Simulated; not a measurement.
The calculation used DFT PBE, scalar-relativistic, plane waves, PAW. All cells share a 420 eV cutoff and Γ-centred k meshes spaced at most about 0.3 Å⁻¹ (about 0.25 or finer for metals, 2π included). No spin polarisation.

Each guess is relaxed in cell and atoms at zero pressure, on a coarse mesh first where it starts far from rest and then on a converged one. The steps can't lower the symmetry of the start, but it can rise. Energies are static (0 K, no zero-point motion).

Two unrelaxed guesses for Si3Br:

A.

Space group Fm-3m (No. 225). a = 7.225 Å, b = 7.225 Å, c = 7.225 Å, α = 90.00°, β = 90.00°, γ = 90.00°
```
atom  site  symmetry       x       y       z
  Si    8c      -43m  0.2500  0.7500  0.7500
  Si    4b      m-3m  0.5000  0.0000  0.0000
  Br    4a      m-3m  0.0000  0.0000  0.0000
```

B.

Space group P4/mmm (No. 123). a = 4.202 Å, b = 4.202 Å, c = 3.840 Å, α = 90.00°, β = 90.00°, γ = 90.00°
```csv
atom,site,symmetry,x,y,z
Si,2e,mmm.,0.0000,0.5000,0.5000
Si,1c,4/mmm,0.5000,0.5000,0.0000
Br,1a,4/mmm,0.0000,0.0000,0.0000
```

Question: Where do they end, and which end is lower?

Answer: B ends lower, by 15 meV/atom. A: Fm-3m at 23.6 Å³/atom → Fm-3m (BiF3 (D0_3) type) at 17.9 Å³/atom; B: P4/mmm at 17.0 Å³/atom → P4/mmm at 18.2 Å³/atom. Counting Si atoms around Br (those within 1.25 times the shortest such distance or 1.15 times the sum of covalent radii; a plus sign parts nearer from farther groups; the shortest distance is added where it is long for a bond), the end of A has Br 8+6 from 2.9 Å and the end of B has Br 8+4 from 2.9 Å. End of A. Conventional cell: a = 6.589 Å. Si on a site of symmetry -43m has 4 Br at 2.85 Å, 4 Si at 2.85 Å and 6 Si at 3.29 Å; Si on a site of symmetry m-3m is surrounded by 8 Si at 2.85 Å and 6 Br at 3.29 Å; Br has 8 Si at 2.85 Å and 6 Si at 3.29 Å. End of B. Conventional cell: a = 4.869 Å, c = 3.077 Å. Si on a site of symmetry mmm is surrounded by 4 Br at 2.88 Å, 4 Si at 2.88 Å, 2 Si at 3.08 Å and 4 Si at 3.44 Å; Si on a site of symmetry 4/mmm is surrounded by 8 Si at 2.88 Å, 2 Si at 3.08 Å and 4 Br at 3.44 Å; Br has 8 Si at 2.88 Å, 2 Br at 3.08 Å and 4 Si at 3.44 Å.

Ends held by symmetry can be saddle points. Neither end is the lowest form computed: that has space group R-3m (No. 166) and lies 0.95 eV/atom below the better end. Even the lowest of the cells shown lies +0.73 eV/atom against the elements. For metals, differences of a few meV/atom aren't resolved. In Fm-3m, P4/mmm an odd number of electrons in the primitive cell allows no gap without spin; a larger cell or a magnetic state could open one. Some structure types and database cells were kept out of the candidates from the start, so a known form may be missing.
